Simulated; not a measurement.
## 4 guesses for TiBrF3 and where they end

Level of theory: DFT PBE, scalar-relativistic, plane waves, PAW. All cells share a 420 eV cutoff and Γ-centred k meshes spaced about 0.3 Å⁻¹ or finer (0.25 for metals, 2π included). No spin polarisation in the final relaxations.

Each guess was relaxed in cell and atoms at zero pressure, within the symmetry of its start. Temperature and zero-point effects are left out. Coordination counts Br or F atoms around Ti (for each partner element, those within 1.25 times its shortest distance or 1.15 times the sum of covalent radii, where it is the nearest in units of that sum or under 1.3).

| guess | made from | start group | V start (Å³/atom) | end group | V end (Å³/atom) | coordination at the end | gap on mesh (eV) | E over the lowest end (meV/atom) |
| --- | --- | --- | --- | --- | --- | --- | --- | --- |
| 1 | Ag3SI type | P1 | 15.8 | P1 | 29.1 | Ti 4 | 3.60 | 0 |
| 2 | a cell proposed by chemical analogy | P4/nmm | 15.9 | ? | ? | ? | ? | ? |
| 3 | FeBiO3 type | R3m | 16.0 | R3m | 29.9 | Ti 4 | 3.58 | 4 |
| 4 | a cell proposed by chemical analogy | I4mm | 15.9 | I4mm | 21.8 | Ti 6 | 0.86 | 30 |

Guess 2 as it starts:

```
CELL_PARAMETERS angstrom
3.80000 0.00000 0.00000
0.00000 3.80000 0.00000
0.00000 0.00000 11.00000
ATOMIC_POSITIONS crystal
Ti 0.50000 0.00000 0.32000
Ti 0.00000 0.50000 0.68000
Br 0.50000 0.00000 0.10000
Br 0.00000 0.50000 0.90000
F 0.50000 0.00000 0.48000
F 0.00000 0.00000 0.32000
F 0.50000 0.50000 0.32000
F 0.00000 0.50000 0.52000
F 0.50000 0.50000 0.68000
F 0.00000 0.00000 0.68000
```

Task: Fill in the missing row: what does this guess relax into, and where does it rank?

Result: It ends in space group P4/nmm (No. 129), with a = 3.929 Å, c = 13.348 Å, 20.6 Å³/atom and a gap of 0.84 eV. It lies 29 meV/atom over the lowest end, above guess 3 and within the noise of guess 4. Counting Br or F atoms around Ti, this end has Ti 6 and the lowest (guess 1) has Ti 4.

```
Ti Br F
1.0
     3.92870    0.00000    0.00000
     0.00000    3.92870    0.00000
     0.00000    0.00000   13.34805
Ti Br F
2 2 6
Cartesian
  1.9643 0.0000 4.1986
  0.0000 1.9643 9.1494
  1.9643 0.0000 1.7904
  0.0000 1.9643 11.5577
  1.9643 0.0000 5.9800
  0.0000 0.0000 4.2242
  1.9643 1.9643 4.2242
  0.0000 1.9643 7.3681
  1.9643 1.9643 9.1239
  0.0000 0.0000 9.1239
```

Formation energies are uncorrected and refer to the elements' standard structures at the same level (F₂ as a molecule). The references include crystalline Br.

Task: Is the lowest end bound against the elements?

Result: Yes: its formation energy is −2.802 eV/atom. A negative formation energy is needed for stability but isn't enough: competing phases decide.

No dispersion correction is applied, so the spacing and binding between layers, chains or molecules are poorly described (P1, R3m, P4/nmm, I4mm), and this can change margins and order among such cells. Kohn–Sham gaps at this level usually fall short of measured ones. The reference form of Br is held partly by dispersion forces, which this level lacks. With atoms moved at random, P1 and R3m came back. Without a clear test, and held by symmetry: P4/nmm and I4mm. A lower structure may well exist outside this small set. Some candidate types were left out of the draw beforehand, so a known form may be missing.

Timing: 8 of the runs behind this (inputs of 5 to 10 atoms; 2 unconverged or failed) lasted 20 s to 7.6 min of wall time each (median 70 s), on one thread of Arm Neoverse V2. Launch command: `dft run input.yaml --threads 1 --pin off --max-ram 2560MiB --backend cpu --events-out ev --progress --plain --runs-dir out`. The hosts were shared, and the program was a development build.
